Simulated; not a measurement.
## From LaB$_{2}$C$_{2}$ to YB2C2

```yaml
crystal:
  lattice:
    - [5.49309, 0.00000, 0.00000]
    - [0.00000, 5.49309, 0.00000]
    - [0.00000, 0.00000, 3.68134]
  atoms:
    - { symbol: C, position: [0.16260, 0.66260, 0.50000] }
    - { symbol: C, position: [0.33740, 0.16260, 0.50000] }
    - { symbol: C, position: [0.83740, 0.33740, 0.50000] }
    - { symbol: C, position: [0.66260, 0.83740, 0.50000] }
    - { symbol: B, position: [0.36220, 0.86220, 0.50000] }
    - { symbol: B, position: [0.13780, 0.36220, 0.50000] }
    - { symbol: B, position: [0.63780, 0.13780, 0.50000] }
    - { symbol: B, position: [0.86220, 0.63780, 0.50000] }
    - { symbol: La, position: [0.00000, 0.00000, 0.00000] }
    - { symbol: La, position: [0.50000, 0.50000, 0.00000] }
```

Computed with plane-wave PAW DFT: PBE, 420 eV cutoff, 6×6×9 Γ-centred mesh, fermi-dirac occupations of width 0.100 eV. Spin: none. Single points at fixed atoms.

Now every La is replaced by Y on the same fractional sites, and the cell goes from 11.11 to 10.18 Å³ an atom (a = 5.336 Å, b = 5.336 Å, c = 3.576 Å, α = 90.00°, β = 90.00°, γ = 90.00°; 6×6×9 Γ-centred mesh, fermi-dirac occupations of width 0.100 eV).

Q: Give the results for both cells and read them.

A: The runs give:

```json
{"quantity": "pressure (GPa)", "LaB$_{2}$C$_{2}$": "2.0", "YB2C2": "1.4"}
{"quantity": "formation energy (eV/atom)", "LaB$_{2}$C$_{2}$": "-0.384", "YB2C2": "-0.450"}
```

Mean Bader charges in e: La +1.61 becomes Y +1.78; C -2.31 → -2.49, B +1.50 → +1.60. Y is more electronegative than La (Pauling 1.22 against 1.10); its site ends 0.16 e more positive, though valence and size count here beside electronegativity. Neither shows a clear gap on its mesh.

Origins: LaB2C2, a known structure type with other elements put in, at an estimated volume; YB2C2, a known structure type with other elements put in, at an estimated volume. An invented cell need not be a known compound.

Caveats: atoms and cells are not relaxed; pressure is positive in compression; a dash marks a value that doesn't apply or isn't given.

Run times: of two timed runs behind this (inputs of 10 atoms), the shorter needed 97 s of wall time and the longer 2.4 min, on one thread (processor not recorded). The program was a development build.
